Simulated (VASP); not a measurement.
Input of a VASP 6.6.1 run:

The input POSCAR:

```
Al2GaN3
1.0
    4.7350300000     -2.7324000000      0.0000000000
    4.7350300000      2.7324000000      0.0000000000
    0.0000000000      0.0000000000      5.1019400000
Al Ga N
4 2 6
Direct
    0.8334810000      0.5022990000      0.0003630000
    0.4977010000      0.1665190000      0.0003630000
    0.5022990000      0.8334810000      0.5003630000
    0.1665190000      0.4977010000      0.5003630000
    0.1690180000      0.8309820000      0.0007250000
    0.8309820000      0.1690180000      0.5007250000
    0.1666850000      0.4906090000      0.8749670000
    0.5093910000      0.8333150000      0.8749670000
    0.8242200000      0.1757800000      0.8887560000
    0.1757800000      0.8242200000      0.3887560000
    0.4906090000      0.1666850000      0.3749670000
    0.8333150000      0.5093910000      0.3749670000
```

File INCAR.step1:

```
SYSTEM = Al2GaN3
PREC     = Accurate       ! precision mode
ENCUT    = 520            ! plane-wave cutoff, eV
EDIFF    = 1E-8           ! SCF threshold, eV
ISMEAR   = 0              ! smearing method
SIGMA    = 0.03           ! smearing width, eV
LREAL    = .False.        ! projectors in reciprocal space
LASPH    = .True.         ! aspherical terms in the spheres
NELM     = 100            ! most SCF steps
ALGO     = Normal         ! electronic algorithm
ISIF     = 3              ! what is computed and relaxed
LWAVE    = .False.        ! write WAVECAR
LCHARG   = .False.        ! write CHGCAR
GGA      = PE             ! functional
KPAR     = 4            
IBRION   = 2              ! ionic algorithm
NSW      = 40             ! ionic steps
EDIFFG   = -0.002         ! ionic threshold
```

The input INCAR.step2:

```
SYSTEM = Al2GaN3
PREC     = Accurate       ! precision mode
ENCUT    = 520            ! plane-wave cutoff, eV
EDIFF    = 1E-8           ! SCF threshold, eV
ISMEAR   = 0              ! smearing method
SIGMA    = 0.03           ! smearing width, eV
LREAL    = .False.        ! projectors in reciprocal space
LASPH    = .True.         ! aspherical terms in the spheres
NELM     = 100            ! most SCF steps
ALGO     = Normal         ! electronic algorithm
ISIF     = 2              ! what is computed and relaxed
LWAVE    = .False.        ! write WAVECAR
LCHARG   = .False.        ! write CHGCAR
GGA      = PE             ! functional
KPAR     = 4            
IBRION   = 6              ! ionic algorithm
NFREE    = 2            
POTIM    = 0.015          ! step
NSW      = 1              ! ionic steps
```

The input KPOINTS:

```
Automatic mesh
0
Gamma
  6 6 6
  0 0 0
```

Potentials or basis: VASP PAW PBE potentials, release 64 (Al, Ga_d, N).

Launch:

```bash
$ cat potpaw_PBE.64/Al/POTCAR potpaw_PBE.64/Ga_d/POTCAR potpaw_PBE.64/N/POTCAR > POTCAR
$ cp INCAR.step1 INCAR
$ mpirun -np 4 vasp_std > vasp.out
$ cp CONTCAR POSCAR
$ cp INCAR.step2 INCAR
$ mpirun -np 4 vasp_std > vasp.out
```

(1) Predict the highest phonon frequency at Γ, LO-TO splitting left out.

## Answers

(1) 706 cm⁻¹.

Time and hardware: the PBE phonon run behind this took 41 min of wall time on 4 MPI ranks of Intel Xeon Platinum 8488C (Sapphire Rapids). The host was shared, so the time is rough.
